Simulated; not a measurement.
Theory: DFT PBE, scalar-relativistic, plane waves, PAW. All cells share a 420 eV cutoff and Γ-centred k meshes spaced at most about 0.3 Å⁻¹ (about 0.25 or finer for metals, 2π included). No spin polarisation.

All energies are static (0 K, no zero-point motion).

Compare these two cells of Al4VN2, each relaxed at this level.

A.

```xyz
7
Lattice="2.8750 0.0000 0.0000 -1.4375 2.4898 0.0000 0.0000 0.0000 11.8046" Properties=species:S:1:pos:R:3 pbc="T T T"
Al    1.4375    0.8299    2.4142
Al    0.0000    1.6599    9.3904
Al    0.0000    1.6599    4.7604
Al    1.4375    0.8299    7.0443
V     0.0000    0.0000    0.0000
N     1.4375    0.8299   10.4673
N     0.0000    1.6599    1.3374
```

B.

```xyz
7
Lattice="-1.3982 1.3982 10.5903 1.3982 -1.3982 10.5903 1.3982 1.3982 -10.5903" Properties=species:S:1:pos:R:3 pbc="T T T"
Al    0.0000    0.0000    8.6522
Al    0.0000    0.0000   16.8870
Al    0.0000    0.0000   12.5285
Al    0.0000    0.0000    4.2937
V     0.0000    0.0000    0.0000
N     0.0000    0.0000   18.9468
N     0.0000    0.0000    2.2339
```

Task: Which is lower in energy, and by how much?

Result: A is lower, by 97 meV/atom. A has space group P-3m1 (No. 164), 12.1 Å³/atom and no gap on its mesh; B has space group I4/mmm (No. 139), 11.8 Å³/atom and no gap. In A, Al on its first site is surrounded by 3 N at 1.98 Å, 9 Al at 2.87 Å and 3 V at 2.93 Å; V has 6 N at 2.13 Å, 6 V at 2.87 Å and 6 Al at 2.93 Å; N is surrounded by 3 Al at 1.98 Å and 3 V at 2.13 Å; 1 more site not described. In B, Al on its first site is surrounded by 4 N at 2.00 Å, 4 V at 2.77 Å, 4 Al at 2.80 Å and 4 Al at 3.08 Å; V is surrounded by 2 N at 2.23 Å, 8 Al at 2.77 Å and 4 V at 2.80 Å; N has 5 Al at 2.00–2.06 Å and 1 V at 2.23 Å; 1 more site not described. Both come from invented guesses. The lowest form computed isn't among them: it has space group P-3m1 (No. 164), 13.4 Å³/atom and lies 74 meV/atom below the best shown.

A magnetic state wasn't ruled out in cells without spin, among them P-3m1, I4/mmm. Cells relaxed within their symmetry can be saddle points. Some structure types and database cells were kept out of the candidates from the start, so a known form may be missing.
